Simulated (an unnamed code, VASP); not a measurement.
**TiB4: VASP beside the unnamed code**

File INCAR:

```
SYSTEM = TiB4
PREC     = Accurate       ! precision mode
ENCUT    = 600            ! plane-wave cutoff, eV
EDIFF    = 1E-6           ! SCF threshold, eV
ISMEAR   = 0              ! smearing method
SIGMA    = 0.1            ! smearing width, eV
LREAL    = .False.        ! projectors in reciprocal space
LASPH    = .True.         ! aspherical terms in the spheres
NELM     = 100            ! most SCF steps
ALGO     = Normal         ! electronic algorithm
ISIF     = 3              ! what is computed and relaxed
LWAVE    = .False.        ! write WAVECAR
LCHARG   = .False.        ! write CHGCAR
GGA      = PE             ! functional
IBRION   = 2              ! ionic algorithm
NSW      = 90             ! ionic steps
EDIFFG   = -0.04          ! ionic threshold
```

File KPOINTS:

```
regular mesh
0
Gamma
  6 6 6
  0 0 0
```

The input POSCAR:

```
TiB4
1.0
   -2.2263719300      2.2263719300      2.2263719300
    2.2263719300     -2.2263719300      2.2263719300
    2.2263719300      2.2263719300     -2.2263719300
Ti B
1 4
Direct
    0.0000000000      0.0000000000      0.0000000000
    0.0000000000      0.0000000000      0.5000000000
    0.0000000000      0.5000000000      0.0000000000
    0.5000000000      0.0000000000      0.0000000000
    0.5000000000      0.5000000000      0.5000000000
```

Input for the unnamed code:

```yaml
crystal:
  lattice:
    - [-2.22637193, 2.22637193, 2.22637193]
    - [2.22637193, -2.22637193, 2.22637193]
    - [2.22637193, 2.22637193, -2.22637193]
  atoms:
    - { symbol: Ti, position: [0.0, 0.0, 0.0] }
    - { symbol: B, position: [0.0, 0.0, 0.5] }
    - { symbol: B, position: [0.0, 0.5, 0.0] }
    - { symbol: B, position: [0.5, 0.0, 0.0] }
    - { symbol: B, position: [0.5, 0.5, 0.5] }
basis:
  ecutwfc: 420
kpoints:
  mp_grid: { grid: [6, 6, 6] }
hamiltonian:
  xc: pbe
scf:
  occupations: { method: gaussian, width: 0.1 }
  lower_state_search: "off"
output:
  forces: true
  stress: true
  eigenvalues: true
relax:
  adjacent_minimum: "off"
  f_tol: 0.04
  max_steps: 70
  cell: { stress_tol: 0.4 }
```

Change from the starting cell: species swapped into the MnGa4 type (Im-3m, No. 229).

Alike in both runs: task relaxation of cell and atoms; functional PBE; k mesh 6 × 6 × 6; occupations gaussian, width 0.1 eV; no spin polarisation.

|  | VASP | unnamed code |
| --- | --- | --- |
| version | VASP 6.6.1 | unnamed code |
| potentials or method | VASP PAW PBE potentials, release 64 (Ti_sv, B) | scalar-relativistic, plane waves, PAW |
| plane-wave cutoff (eV) | 600 | 420 |
| valence electrons in the cell | 24 | 24 |

```csv
,VASP,unnamed code,unnamed code less VASP
"gap on the k mesh at the Fermi level, each at its own relaxed structure (eV)",none,none,-
relaxed volume (Å³/atom),11.88,11.92,+0.039
relaxed cell length with the largest relative difference (Å),4.257,4.262,+0.0047
energy change over the relaxation (meV/atom),-432,-444,-12.0
```

A gap of «none» marks a metal or a gap that the smearing closes.

Caveats: the volume moved by over 15 % (VASP).

Time and hardware:

|  | VASP | unnamed code |
| --- | --- | --- |
| wall time | not given | 9.4 s |
| run on | 1 core | 1 thread |
| processor | AMD EPYC 9R14 (Zen 4) | Arm Neoverse V1 |
| launch command | `mpirun -np 1 vasp_std > vasp.out` | `dft run input.yaml --threads 1 --pin off --max-ram 2560MiB --backend cpu --events-out ev --progress --plain --runs-dir out` |

Each run was timed once on a host shared with other jobs, which can slow it. The unnamed code's time covers its whole relaxation, of 8 steps. The unnamed code was a development build.
